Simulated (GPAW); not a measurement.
# CrN (Pm-3m) in GPAW: convergence with smearing width (eV)

Aim: find how far smearing width (eV) must go before the results for CrN settle, at PBEsol. This setting moves, with any that are tied to it; all else stays.

All numbers are computed with GPAW 26.7.0; they aren't measurements. Logs are shortened: lines on timing, memory, paths and dates and some standing lists are left out, and cuts for length are marked. The log counts tension as positive stress, the text compression.

### 1 The structure

Symmetry: Pm-3m, No. 221, cubic system. Conventional cell: a = 2.606 Å, b = 2.606 Å, c = 2.606 Å, α = 90.00°, β = 90.00°, γ = 90.00°. Cr (site symmetry m-3m) has 8 N at 2.26 Å as nearest neighbours. Around N (site symmetry m-3m) lie 8 Cr at 2.26 Å.

The cell comes from a database or a generator and needn't be the stable form of this composition.

### 2 With smearing width (eV) 0.5

run.py

```python
from ase import Atoms
from ase.dft.bandgap import bandgap
from ase.io import write
from ase.units import GPa
from gpaw import GPAW, PW, setup_paths

setup_paths.insert(0, '.')

atoms = Atoms(['Cr', 'N'],
              cell=[[2.60647773, 0.0, 0.0],
                    [0.0, 2.60647773, 0.0],
                    [0.0, 0.0, 2.60647773]],
              scaled_positions=[[0.0, 0.0, 0.0],
                                [0.5, 0.5, 0.5]],
              pbc=True)
atoms.set_initial_magnetic_moments([3.0, 0.0])

calc = GPAW(mode=PW(800),
            xc='PBEsol',
            kpts={'size': (10, 10, 10), 'gamma': True},
            occupations={'name': 'marzari-vanderbilt', 'width': 0.5},
            nbands=15,
            convergence={'density': 1e-05, 'energy': 1e-05},
            maxiter=100,
            txt='gpaw.txt')
atoms.calc = calc
energy = atoms.get_potential_energy()
forces = atoms.get_forces()
stress = atoms.get_stress()
calc.write('gs.gpw')
write('result.traj', atoms)
print(f'Energy: {energy:.6f} eV')
print('Forces (eV/A):')
print(forces.round(4))
print('Stress (GPa):', (stress / GPa).round(3))
print('Moments:', calc.get_magnetic_moments().round(3))
print('Fermi level:', round(calc.get_fermi_level(), 4), 'eV')
print(f'Gap: {bandgap(calc)[0]:.4f} eV, direct: {bandgap(calc, direct=True)[0]:.4f} eV')
```

Potentials or basis: PAW data sets generated in the run's folder for this functional, pw.

Started as:

```console
$ gpaw-setup -f PBEsol Cr N
$ OMP_NUM_THREADS=1 python run.py
```

gpaw.txt:

```text
__  _  _
 | _ |_)|_||  |
 |__||  | ||/\| - 26.7.0

Input parameters:
  mode=PW(ecut=800.0),
  convergence={'density': 1e-05, 'energy': 1e-05},
  kpts=MonkhorstPack(size=(10, 10, 10), gamma=True),
  maxiter=100,
  nbands=15,
  occupations=Occupations(name='marzari-vanderbilt', width=0.5),
  xc=XC(name='PBEsol')

Diagonalizing LCAO Hamiltonian
Converting LCAO to pw mode
   .-----.
  /|     |
 * |     |
 | .-N---.
 |/     /
 Cr----*

Atoms  # Å, Bohr magnetons
|   | symbol |        x |        y |        z |    initial magnetic moments |
|---|--------|----------|----------|----------|-----------------------------|
| 0 |     Cr | 0.000000 | 0.000000 | 0.000000 | ( 0.0000,  0.0000,  3.0000) |
| 1 |      N | 1.303239 | 1.303239 | 1.303239 | ( 0.0000,  0.0000,  0.0000) |

Unit cell  # Å
| periodic |        x |        y |        z |  lengths |    angles |
|----------|----------|----------|----------|----------|-----------|
|      yes | 2.606478 | 0.000000 | 0.000000 | 2.606478 | 90.000000 |
|      yes | 0.000000 | 2.606478 | 0.000000 | 2.606478 | 90.000000 |
|      yes | 0.000000 | 0.000000 | 2.606478 | 2.606478 | 90.000000 |

Number of symmetries: 48
Symmetry operations  # r_c * U_cc + t_c -> r_c
|    | kind |            matrix            |
|----|------|------------------------------|
|  0 |  E   |  1, 0, 0,  0, 1, 0,  0, 0, 1 |
|  1 |  σ   |  1, 0, 0,  0, 1, 0,  0, 0,-1 |
|  2 |  σ   |  1, 0, 0,  0, 0, 1,  0, 1, 0 |
|  3 |  C4  |  1, 0, 0,  0, 0, 1,  0,-1, 0 |
|  4 |  C4  |  1, 0, 0,  0, 0,-1,  0, 1, 0 |
|  5 |  σ   |  1, 0, 0,  0, 0,-1,  0,-1, 0 |
|  6 |  σ   |  1, 0, 0,  0,-1, 0,  0, 0, 1 |
|  7 |  C2  |  1, 0, 0,  0,-1, 0,  0, 0,-1 |
|  8 |  σ   |  0, 1, 0,  1, 0, 0,  0, 0, 1 |
|  9 |  C2  |  0, 1, 0,  1, 0, 0,  0, 0,-1 |
| 10 |  C3  |  0, 1, 0,  0, 0, 1,  1, 0, 0 |
| 11 |  S6  |  0, 1, 0,  0, 0, 1, -1, 0, 0 |
[... 172 lines left out ...]
|iter:   2| |  -18.282487 | -2.03 | -0.63 |  +2.9192|
|iter:   3| |  -18.240471 | -2.04 | -0.69 |  +2.4901|
|iter:   4| |  -18.328947 | -3.02 | -0.92 |  +2.1342|
|iter:   5| |  -18.423135 | -2.90 | -1.04 |  +1.5115|
|iter:   6| |  -18.446422 | -3.26 | -1.46 |  +1.0598|
|iter:   7| |  -18.448125 | -4.29 | -1.91 |  +1.0409|
|iter:   8| |  -18.448627 | -4.75 | -2.37 |  +1.0284|
|iter:   9| |  -18.448711 | -5.16 | -2.81 |  +1.0343|
|iter:  10| |  -18.448717c| -6.45 | -3.32 |  +1.0349|
|iter:  11| |  -18.448718c| -6.46 | -3.68 |  +1.0344|
|iter:  12| |  -18.448719c| -7.72c| -4.41 |  +1.0340|
|iter:  13| |  -18.448719c| -8.36c| -5.08c|  +1.0339|

Converged in 13 steps
Energy contributions relative to reference atoms: (reference = -30029.094201)

Energy contributions:
  Kinetic:         -20.282822
  Coulomb:          12.630078
  Zero:              0.311751
  External:          0.000000
  Xc:              -11.107505
  Entropy:          -0.000220
  Spinorbit:         0.000000
  ----------------------------
  Free energy:     -18.448719
  Extrapolated:    -18.448719

dipole moment: (-6.413668, -6.413668, -6.413668)  # |e|*Ang

Total magnetic moment: (0.000000, 0.000000, 1.033918)

Local magnetic moments
|        x |        y |         z |
|----------|----------|-----------|
| 0.000000 | 0.000000 |  1.150960 |  # Cr   0
| 0.000000 | 0.000000 | -0.090690 |  # N    1

Fermi level: 11.069
Eigenvalues  # (at kpt = [0.000, 0.000, 0.000])
| band index |      eig [eV] | occ [0-1] |      eig [eV] | occ [0-1] |
|------------|---------------|-----------|---------------|-----------|
|          0 |        -5.970 |     1.000 |        -6.113 |     1.000 |
|          1 |         7.786 |     1.000 |         8.530 |     1.000 |
|          2 |         7.786 |     1.000 |         8.530 |     1.000 |
|          3 |        10.144 |     1.055 |         9.878 |     1.015 |
|          4 |        10.144 |     1.055 |         9.878 |     1.015 |
|          5 |        10.144 |     1.055 |         9.878 |     1.015 |
|          6 |        11.250 |     0.192 |        12.618 |     0.000 |
|          7 |        11.250 |     0.192 |        12.618 |     0.000 |
|          8 |        11.250 |     0.192 |        12.618 |     0.000 |
|          9 |        16.751 |     0.000 |        16.963 |     0.000 |
|         10 |        21.777 |     0.000 |        22.657 |     0.000 |
|         11 |        21.777 |     0.000 |        22.657 |     0.000 |
|         12 |        21.777 |     0.000 |        22.657 |     0.000 |
|         13 |        26.963 |     0.000 |        27.261 |     0.000 |
|         14 |        26.963 |     0.000 |        27.261 |     0.000 |

No gap
No difference between direct/indirect transitions

Forces  # eV/Ang
|       x |       y |       z |
|---------|---------|---------|
| 0.00000 | 0.00000 | 0.00000 |  # Cr   0
| 0.00000 | 0.00000 | 0.00000 |  # N    1

Stress tensor  # eV/Ang^3
|        x |        y |        z |
|----------|----------|----------|
| 0.230244 | 0.000000 | 0.000000 |
| 0.000000 | 0.230244 | 0.000000 |
| 0.000000 | 0.000000 | 0.230244 |

# Writing to gs.gpw (mode='')
```

stdout:

```text
Energy: -18.448719 eV
Forces (eV/A):
[[0. 0. 0.]
 [0. 0. 0.]]
Stress (GPa): [36.889 36.889 36.889  0.     0.     0.   ]
Moments: [ 1.151 -0.091]
Fermi level: 11.0689 eV
Gap: 0.0000 eV, direct: 0.0000 eV
```

Wall time 37 s (1 thread of Arm Neoverse V2, shared host); peak memory 0.17 GiB.

What came out:

| Property | Result |
| --- | --- |
| Free energy | -18.4487 eV |
| Pressure | -36.9 GPa |
| Band gap on the k mesh | none (metal or under the smearing width) |
| Net moment | 1.03 μB per cell |
| Site moments | Cr +1.15; N -0.09 μB |

### 3 With smearing width (eV) 0.3

run.py, as its differences from that of step 2:

```diff
@@ -20,3 +20,3 @@
             kpts={'size': (10, 10, 10), 'gamma': True},
-            occupations={'name': 'marzari-vanderbilt', 'width': 0.5},
+            occupations={'name': 'marzari-vanderbilt', 'width': 0.3},
             nbands=15,
```

Potentials or basis: PAW data sets generated in the run's folder for this functional, pw.

Started as:

```console
$ gpaw-setup -f PBEsol Cr N
$ OMP_NUM_THREADS=1 python run.py
```

It took 37 s on 1 thread of Arm Neoverse V2, shared host; peak memory 0.17 GiB.

Results:

- Free energy: -18.4557 eV
- Pressure: -36.6 GPa
- Band gap on the k mesh: none (metal or under the smearing width)
- Net moment: 1.10 μB per cell
- Site moments: Cr +1.22; N -0.10 μB

### 4 With smearing width (eV) 0.2

run.py, as its differences from that of step 3:

```diff
@@ -20,3 +20,3 @@
             kpts={'size': (10, 10, 10), 'gamma': True},
-            occupations={'name': 'marzari-vanderbilt', 'width': 0.3},
+            occupations={'name': 'marzari-vanderbilt', 'width': 0.2},
             nbands=15,
```

Started as:

```console
$ gpaw-setup -f PBEsol Cr N
$ OMP_NUM_THREADS=1 python run.py
```

Run time: 39 s. Hardware: 1 thread of Arm Neoverse V2, shared host; peak memory 0.17 GiB.

The run converged. Its results:

| Property | Result |
| --- | --- |
| Free energy | -18.4591 eV |
| Pressure | -36.1 GPa |
| Band gap on the k mesh | none (metal or under the smearing width) |
| Net moment | 1.12 μB per cell |
| Site moments | Cr +1.24; N -0.10 μB |

### 5 With smearing width (eV) 0.15

run.py, as its differences from that of step 4:

```diff
@@ -20,3 +20,3 @@
             kpts={'size': (10, 10, 10), 'gamma': True},
-            occupations={'name': 'marzari-vanderbilt', 'width': 0.2},
+            occupations={'name': 'marzari-vanderbilt', 'width': 0.15},
             nbands=15,
```

Started as:

```console
$ gpaw-setup -f PBEsol Cr N
$ OMP_NUM_THREADS=1 python run.py
```

It took 39 s on 1 thread of Arm Neoverse V2, shared host; peak memory 0.17 GiB.

Results (log left out):

```yaml
Free_energy: -18.4586 eV
Pressure: -35.9 GPa
Band_gap_on_the_k_mesh: none (metal or under the smearing width)
Net_moment: 1.13 μB per cell
Site_moments: Cr +1.25; N -0.10 μB
```

### 6 With smearing width (eV) 0.1

run.py, as its differences from that of step 5:

```diff
@@ -20,3 +20,3 @@
             kpts={'size': (10, 10, 10), 'gamma': True},
-            occupations={'name': 'marzari-vanderbilt', 'width': 0.15},
+            occupations={'name': 'marzari-vanderbilt', 'width': 0.1},
             nbands=15,
```

Potentials or basis: PAW data sets generated in the run's folder for this functional, pw.

Started as:

```console
$ gpaw-setup -f PBEsol Cr N
$ OMP_NUM_THREADS=1 python run.py
```

It took 41 s on 1 thread of Arm Neoverse V2, shared host; peak memory 0.17 GiB.

Results (log left out):

* Free energy: -18.4572 eV
* Pressure: -35.8 GPa
* Band gap on the k mesh: none (metal or under the smearing width)
* Net moment: 1.13 μB per cell
* Site moments: Cr +1.25; N -0.10 μB

### 7 With smearing width (eV) 0.05

run.py, as its differences from that of step 6:

```diff
@@ -20,3 +20,3 @@
             kpts={'size': (10, 10, 10), 'gamma': True},
-            occupations={'name': 'marzari-vanderbilt', 'width': 0.1},
+            occupations={'name': 'marzari-vanderbilt', 'width': 0.05},
             nbands=15,
```

Started as:

```console
$ gpaw-setup -f PBEsol Cr N
$ OMP_NUM_THREADS=1 python run.py
```

It took 42 s on 1 thread of Arm Neoverse V2, shared host; peak memory 0.17 GiB.

Results (log left out):

```
Free energy            : -18.4556 eV
Pressure               : -35.9 GPa
Band gap on the k mesh : none (metal or under the smearing width)
Net moment             : 1.13 μB per cell
Site moments           : Cr +1.25; N -0.10 μB
```

### 8 With smearing width (eV) 0.025

run.py, as its differences from that of step 7:

```diff
@@ -20,3 +20,3 @@
             kpts={'size': (10, 10, 10), 'gamma': True},
-            occupations={'name': 'marzari-vanderbilt', 'width': 0.05},
+            occupations={'name': 'marzari-vanderbilt', 'width': 0.025},
             nbands=15,
```

Started as:

```console
$ gpaw-setup -f PBEsol Cr N
$ OMP_NUM_THREADS=1 python run.py
```

Run time: 42 s. Hardware: 1 thread of Arm Neoverse V2, shared host; peak memory 0.17 GiB.

It converged, with:

- Free energy: -18.4553 eV
- Pressure: -36.1 GPa
- Band gap on the k mesh: none (metal or under the smearing width)
- Net moment: 1.12 μB per cell
- Site moments: Cr +1.24; N -0.10 μB

### 9 With smearing width (eV) 0.01

run.py, as its differences from that of step 8:

```diff
@@ -20,3 +20,3 @@
             kpts={'size': (10, 10, 10), 'gamma': True},
-            occupations={'name': 'marzari-vanderbilt', 'width': 0.025},
+            occupations={'name': 'marzari-vanderbilt', 'width': 0.01},
             nbands=15,
```

Potentials or basis: PAW data sets generated in the run's folder for this functional, pw.

Started as:

```console
$ gpaw-setup -f PBEsol Cr N
$ OMP_NUM_THREADS=1 python run.py
```

It took 47 s on 1 thread of Arm Neoverse V2, shared host; peak memory 0.17 GiB.

It converged, with:

```
Free energy            : -18.4553 eV
Pressure               : -36.1 GPa
Band gap on the k mesh : none (metal or under the smearing width)
Net moment             : 1.12 μB per cell
Site moments           : Cr +1.24; N -0.10 μB
```

### 10 The series at a glance

```csv
smearing width (eV),"energy less the tightest run, at zero smearing (meV/atom)",pressure (GPa),largest site moment (μB),SCF cycles,CPU time (s),peak memory (GiB)
0.5,3.31,-36.89,1.15,13,37,0.17
0.3,-0.18,-36.59,1.22,13,37,0.17
0.2,-1.89,-36.07,1.24,14,39,0.17
0.15,-1.64,-35.88,1.25,14,39,0.17
0.1,-0.92,-35.84,1.25,15,41,0.17
0.05,-0.13,-35.94,1.25,16,42,0.17
0.025,0.01,-36.05,1.24,16,42,0.17
0.01,0.00,-36.10,1.24,18,47,0.17
```

Against the tightest run, the energy stays within 1 meV/atom from 0.1 on; the pressure stays within 0.1 GPa from 0.025 on; the largest site moment stays within 0.02 μB from 0.2 on. Narrower smearing needs a denser k mesh, so at a fixed mesh the narrowest width isn't the most accurate. The tightest run that finished is the yardstick and may itself not be fully converged.

Caveats: the pressure on the cell as given is tens of GPa; this smearing can pin the Fermi level at a band edge; a cell with one magnetic atom can't hold antiferromagnetic order, which such compounds often take.
